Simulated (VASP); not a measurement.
# GaN: relaxation of the cell

GaN, Fm-3m (no. 225), 2 atoms in the cell. PBEsol; PAW potentials Ga_d_GW, N_GW (PBE set).

What the run is for: choice of potentials; Relaxation passes: 2.

## Input

INCAR.step1:
```
SYSTEM = GaN
GGA      = PS             ! functional
ISMEAR   = 0              ! smearing method
SIGMA    = 0.03           ! smearing width, eV
LWAVE    = .FALSE.        ! write WAVECAR
LCHARG   = .FALSE.        ! write CHGCAR
NSW      = 60             ! ionic steps
PREC     = Accurate       ! precision mode
LASPH    = .TRUE.         ! aspherical terms in the spheres
LREAL    = .FALSE.        ! projectors in reciprocal space
ALGO     = Normal         ! electronic algorithm
EDIFF    = 1E-7           ! SCF threshold, eV
NELM     = 120            ! most SCF steps
GGA_COMPAT= .FALSE.      
IBRION   = 2              ! ionic algorithm
ISIF     = 3              ! what is computed and relaxed
EDIFFG   = -0.005         ! ionic threshold
NELMIN   = 4            
ENCUT    = 630            ! plane-wave cutoff, eV
EFERMI   = MIDGAP        
```

INCAR.step3, as INCAR.step1 but for:
```
- NSW = 60
- IBRION = 2
- ISIF = 3
- EDIFFG = -0.005
- NELMIN = 4
+ ISIF = 2
```

KPOINTS:
```
k-points
0
Gamma
  9 9 9
```

POSCAR.step1:
```
GaN
1.0
    0.0000000000      2.1352350000      2.1352350000
    2.1352350000      0.0000000000      2.1352350000
    2.1352350000      2.1352350000      0.0000000000
Ga N
1 1
Direct
    0.0000000000      0.0000000000      0.0000000000
    0.5000000000      0.5000000000      0.5000000000
```

Commands (each step's output is kept before the next begins):
```
cat potpaw_PBE.64/Ga_d_GW/POTCAR potpaw_PBE.64/N_GW/POTCAR > POTCAR
cp INCAR.step1 INCAR
cp POSCAR.step1 POSCAR
mpirun -np 1 vasp_std > vasp.out
cp CONTCAR POSCAR
mpirun -np 1 vasp_std > vasp.out
cp CONTCAR POSCAR
cp INCAR.step3 INCAR
mpirun -np 1 vasp_std > vasp.out
```

## Result

- Volume (A^3): 18.758
- Pressure left (GPa): 0.00
- Ionic steps: 6
- SCF steps in all: 72

Ionic steps, the passes one after another, each with its plane waves set up anew:

| Step | Energy (eV) | Volume (A^3/atom) | Pressure (GPa) | SCF steps |
|---|---|---|---|---|
| 1 | -12.26064 | 9.7350 | -7.99 | 14 |
| 2 | -12.26200 | 9.0672 | 8.74 | 10 |
| 3 | -12.27877 | 9.3857 | 0.03 | 8 |
| 4 | -12.27631 | 9.3857 | -0.17 | 14 |
| 5 | -12.27631 | 9.3722 | 0.15 | 6 |
| 6 | -12.27632 | 9.3788 | 0.00 | 6 |

The volume after each pass is 9.3857, 9.3788 A^3/atom.

Limits: this is another structure than the stable one of the compound.

VASP 6.6.1 took 70 s on 1 core (AMD EPYC 9R45 (Zen 5)), a shared host.
